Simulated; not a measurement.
The elements of this relaxed trial crystal are hidden behind letters.

```
lattice vectors (Å)
   3.6303    0.0000    0.0000
   0.0000    3.6303    0.0000
   0.0000    0.0000   10.2654
fractional positions
X 0.0000 0.0000 0.5000
Z 0.0000 0.0000 0.0000
Z 0.5000 0.5000 0.2504
Z 0.5000 0.5000 0.7496
Q 0.5000 0.0000 0.1255
Q 0.0000 0.5000 0.3760
Q 0.5000 0.0000 0.6240
Q 0.0000 0.5000 0.8745
Q 0.5000 0.0000 0.3760
Q 0.0000 0.5000 0.6240
Q 0.5000 0.0000 0.8745
Q 0.0000 0.5000 0.1255
```

Method: DFT PBE, scalar-relativistic, plane waves, PAW. Cutoff 420 eV, Γ-centred 10×10×4 mesh (12-atom cell), Gaussian smearing of 0.02 eV, no spin polarisation.

- Space group: P4/mmm (No. 123)
- Conventional cell: a = 3.630 Å, c = 10.265 Å
- Volume per atom: 11.27 Å³
- Density: 8.13 g/cm³
- Energy over the elements: −1.848 eV/atom
- Gap on the 10×10×4 mesh of the 12-atom cell: 0.30 eV

Energies are uncorrected and count from the elements' standard states at the same level.

Q: X is a d-block element of period 6, Z is a p-block element of period 5 and Q is a p-block element of period 2. Which elements are they?

A: X = Hf, Z = Sn, Q = O, so the formula is HfSn3O8. Density times volume gives a mean mass of 8.13 × 11.27/1.6605 = 55.2 u per atom, and this set has 55.2 u. Hf has 8 O at 2.22 Å; around Sn on a site of symmetry 4/mmm lie 8 O at 2.23 Å; around O on its first site lie 4 Sn at 2.22–2.23 Å and 6 O at 2.57–2.58 Å; 2 more sites not described. Other sets within the hints have nearly the same mass, so mass alone doesn't settle it; this one was computed.

These runs have no spin–orbit coupling, which can matter for Hf. Kohn–Sham gaps at this level usually fall short of measured ones. A structure relaxed within its symmetry needn't be a true minimum.

Wall time of the runs with 12 atoms in the input, where recorded: PBE single point, 22 s; PBE cell relaxation (3 runs), 46 s to 5.4 min each. They ran on one thread of Intel Xeon at 2.5 GHz (Skylake/Cascade Lake). Launch command: `dft run input.yaml --threads 1 --pin off --max-ram 2560MiB --backend cpu --events-out ev --progress --plain --runs-dir out`. Each time covers all that its run computed. The hosts were shared with other jobs. The program was a development build.
